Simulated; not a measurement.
All numbers below come from DFT PBE, scalar-relativistic, plane waves, PAW. Settings: cutoff 420 eV, Γ-centred meshes spaced at most about 0.3 Å⁻¹, and about 0.25 Å⁻¹ or finer for metals (2π included), Gaussian smearing. No spin polarisation.

Temperature and zero-point effects are left out.

Two forms of B2As were relaxed alike.

1.

Space group I4/mmm (No. 139). a = 2.753 Å, b = 2.753 Å, c = 17.763 Å, α = 90.00°, β = 90.00°, γ = 90.00°
| atom | site | symmetry | x | y | z |
| --- | --- | --- | --- | --- | --- |
| B | 4c | mmm. | 0.0000 | 0.5000 | 0.0000 |
| B | 4e | 4mm | 0.0000 | 0.0000 | 0.4354 |
| As | 4e | 4mm | 0.0000 | 0.0000 | 0.1723 |

2.

Space group R3m:H (No. 160). a = 2.960 Å, b = 2.960 Å, c = 16.173 Å, α = 90.00°, β = 90.00°, γ = 120.00°
| atom | site | symmetry | x | y | z |
| --- | --- | --- | --- | --- | --- |
| B | 3a | 3m | 0.0000 | 0.0000 | 0.1523 |
| B | 3a | 3m | 0.3333 | 0.6667 | 0.1560 |
| As | 3a | 3m | 0.0000 | 0.0000 | 0.0251 |

Task: Which is lower in energy, and by how much?

Result: Cell 2 is lower, by 195 meV/atom. Cell 1 has space group I4/mmm (No. 139), 11.2 Å³/atom and no gap on its mesh; cell 2 has space group R3m (No. 160), 13.6 Å³/atom and no gap. Counting As atoms around B (those within 1.25 times the shortest such distance or 1.15 times the sum of covalent radii; the shortest distance is added where it is long for a bond; a slash parts the counts of unlike sites), cell 1 has B 4 from 2.7 Å/4 from 3.4 Å and cell 2 has B 1/3 from 2.7 Å. Cell 1 and cell 2 both hold B–B nets. Even the lower one lies +0.64 eV/atom against the reference forms of the elements (uncorrected), so neither is stable at this level. In cell 1, B on a site of symmetry mmm is surrounded by 4 B at 1.79 Å and 4 B at 1.95 Å; B on a site of symmetry 4mm has 4 B at 1.79 Å, 1 B at 2.30 Å and 4 As at 2.73 Å; As is surrounded by 4 B at 2.73 Å and 4 As at 2.75 Å. In cell 2, around B on its first site lie 3 B at 1.71 Å and 1 As at 2.06 Å; B on its second site is surrounded by 3 B at 1.71 Å; As has 1 B at 2.06 Å. Both come from invented guesses. The lowest form computed isn't among them: it has space group C2/m (No. 12), 12.0 Å³/atom and lies 142 meV/atom below the best shown.

Weakly bound directions are ill-defined at this level, which has no dispersion term (I4/mmm, R3m), and this can change margins and order among such cells. In R3m an odd number of electrons in the primitive cell allows no gap without spin; a larger cell or a magnetic state could open one. Cells relaxed within their symmetry can be saddle points. Some candidate types were left out of the draw beforehand, so a known form may be missing.

The denser packing loses here: the I4/mmm cell has the smaller volume per atom but the higher energy. Its boron slab is closely knit, yet arsenic sits 2.73 Å from the nearest boron, well beyond a normal B–As single bond, and the As–As contacts of 2.75 Å are also stretched. In R3m, by contrast, a B–As contact of 2.06 Å matches a full covalent bond, and the boron net has short B–B links. This gain in directional B–As overlap probably accounts for much of the preference, though the different boron nets must contribute too.

Both forms remain poor compromises for electron-deficient boron and for arsenic, which favours three strong bonds and a lone pair. Known boron arsenides instead use tetrahedral networks or boron icosahedra linked through arsenic. The positive energy against the elements therefore reflects these particular frameworks and doesn't show that boron and arsenic are averse to bonding. With a C2/m form lower still, the comparison ranks two unfavourable arrangements and doesn't identify a ground state for B2As.
